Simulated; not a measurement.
These are results of an electronic-structure code, DFT PBE, scalar-relativistic, plane waves, PAW, not measurements. All cells share a 420 eV cutoff and Γ-centred k meshes spaced at most about 0.3 Å⁻¹ (about 0.25 or finer for metals, 2π included). Collinear spin in cells that started with moments and kept them past the coarse steps, no spin elsewhere.

Temperature and zero-point effects are left out. All come from trial cells, and lower structures may exist.

Task: Order these relaxed structures of SiIr3Ru by energy, lowest first, with the energy over the lowest of them.
A.

Space group Pm-3m (No. 221). a = 4.402 Å, b = 4.402 Å, c = 4.402 Å, α = 90.00°, β = 90.00°, γ = 90.00°
```csv
atom,site,symmetry,x,y,z
Si,1a,m-3m,0.0000,0.0000,0.0000
Ru,1b,m-3m,0.5000,0.5000,0.5000
Ir,3d,4/mm.m,0.5000,0.0000,0.0000
```

B.

Space group P-6m2 (No. 187). a = 4.036 Å, b = 4.036 Å, c = 5.501 Å, α = 90.00°, β = 90.00°, γ = 120.00°
```
atom  site  symmetry       x       y       z
  Si    1b      -6m2  0.0000  0.0000  0.5000
  Ru    1c      -6m2  0.3333  0.6667  0.0000
  Ir    2i       3m. 0.6667  0.3333  0.7672
  Ir    1d      -6m2  0.3333  0.6667  0.5000
```

C.

Space group P4mm (No. 99). a = 3.804 Å, b = 3.804 Å, c = 5.784 Å, α = 90.00°, β = 90.00°, γ = 90.00°
| atom | site | symmetry | x | y | z |
| --- | --- | --- | --- | --- | --- |
| Si | 1a | 4mm | 0.0000 | 0.0000 | 0.5115 |
| Ru | 1b | 4mm | 0.5000 | 0.5000 | 0.0989 |
| Ir | 2c | 2mm. | 0.5000 | 0.0000 | 0.7857 |
| Ir | 1a | 4mm | 0.0000 | 0.0000 | 0.1145 |

Result: C (0 meV/atom), B (14 meV/atom), A (935 meV/atom). Forms: C P4mm, no spin; B P-6m2, no spin; A antiperovskite type, Pm-3m, moments up to 2.7 μB. Counting Ir or Ru atoms around Si (for each partner element, those within 1.25 times its shortest distance or 1.15 times the sum of covalent radii, where it is the nearest in units of that sum or under 1.3; a plus sign parts groups by distance over the sum of covalent radii): C has Si 5; B has Si 3+6; A has Si 6. Even the lowest lies +0.12 eV/atom against the elements.

The k mesh leaves some 4 meV/atom of noise in the energy of each metallic cell. These runs have no spin–orbit coupling, which can matter for Ir. Another magnetic order may lie lower. Cells relaxed within their symmetry can be saddle points. Some candidate types were left out of the draw beforehand, so a known form may be missing.

Time and hardware: 3 of the runs behind this (PBE cell relaxation; inputs of 5 atoms) took 96 s to 2.2 min of wall time each, on one thread of Intel Xeon Platinum 8259CL (Skylake/Cascade Lake). Launch command: `dft run input.yaml --threads 1 --pin off --max-ram 2560MiB --backend cpu --events-out ev --progress --plain --runs-dir out`. The hosts were shared, so the times are rough. The program was a development build.
